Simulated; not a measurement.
# Forms of WS: one energy to predict

Theory: DFT PBE, scalar-relativistic, plane waves, PAW. All cells share a 420 eV cutoff and Γ-centred k meshes spaced at most about 0.3 Å⁻¹ (about 0.25 or finer for metals, 2π included). No spin polarisation.

These are static total energies at zero pressure. Rows are sorted by volume; energies count from the lowest form computed. Coordination counts S atoms around W (those within 1.25 times the shortest such distance or 1.15 times the sum of covalent radii; a plus sign parts nearer from farther groups). The table shows 5 of 7 forms computed.

```
row                          form    source  atoms  coordination  V (Å³/atom)  gap on mesh (eV)  ΔE (meV/atom)
  1  caesium chloride type, Pm-3m  invented      2           W 8         13.6                 0            434
  2                        P4/nmm  invented      4           W 4         15.8                 0              ?
  3                           R3m  invented      2           W 4         16.1                 0              0
  4                      P6_3/mmc  invented      4           W 5         17.6                 0            805
  5                          Cmcm  invented      4         W 1+4         20.2                 0            394
```

The cell of row 2:

```cif
data_structure
_symmetry_space_group_name_H-M 'P 1'
_symmetry_Int_Tables_number 1
_cell_length_a 3.7980
_cell_length_b 3.7980
_cell_length_c 4.3912
_cell_angle_alpha 90.000
_cell_angle_beta 90.000
_cell_angle_gamma 90.000
_cell_volume 63.34
loop_
_atom_site_label
_atom_site_type_symbol
_atom_site_fract_x
_atom_site_fract_y
_atom_site_fract_z
_atom_site_occupancy
W1 W 0.00000 0.50000 0.35762 1
W2 W 0.50000 0.00000 0.64238 1
S1 S 0.00000 0.00000 0.00000 1
S2 S 0.50000 0.50000 0.00000 1
```

Question: Estimate the missing energy, and say where the row ranks.

Answer: 0.74 eV/atom, which puts it above row 1 and below row 4. Counting S atoms around W, row 2 and the lowest form (row 3) both have W 4.

An observed structure of this formula, if there is one, may be missing.

Weakly bound directions are ill-defined at this level, which has no dispersion term (Cmcm), and this can change margins and order among such cells. Spin–orbit coupling, which can matter for W, is left out. Cells relaxed within their symmetry can be saddle points. Some candidate types were left out of the draw beforehand, so a known form may be missing.

Equal coordination numbers don't mean equal bonding here: rows 2 and 3 both have W 4, yet they lie 0.74 eV/atom apart. In the printed cell, all four S neighbours of W sit on one side, while its other side faces W atoms of the next layer. The S atoms form a flat square net with contacts well inside the usual van der Waals separation but too long for normal S–S bonds. Repulsion between their largely filled 3p shells probably accounts for much of the energy penalty. W–W bonding through the remaining 5d electrons may offset part of it, but evidently not enough to make this arrangement competitive. Density is no better guide than coordination number, since the most compact and most open cells have similar energies, while row 4, at intermediate volume, is the highest. The zero gaps are consistent with partly filled W 5d bands. The ranking compares only WS forms and doesn't test stability against disproportionation into tungsten and WS₂, the well-known layered sulfide.
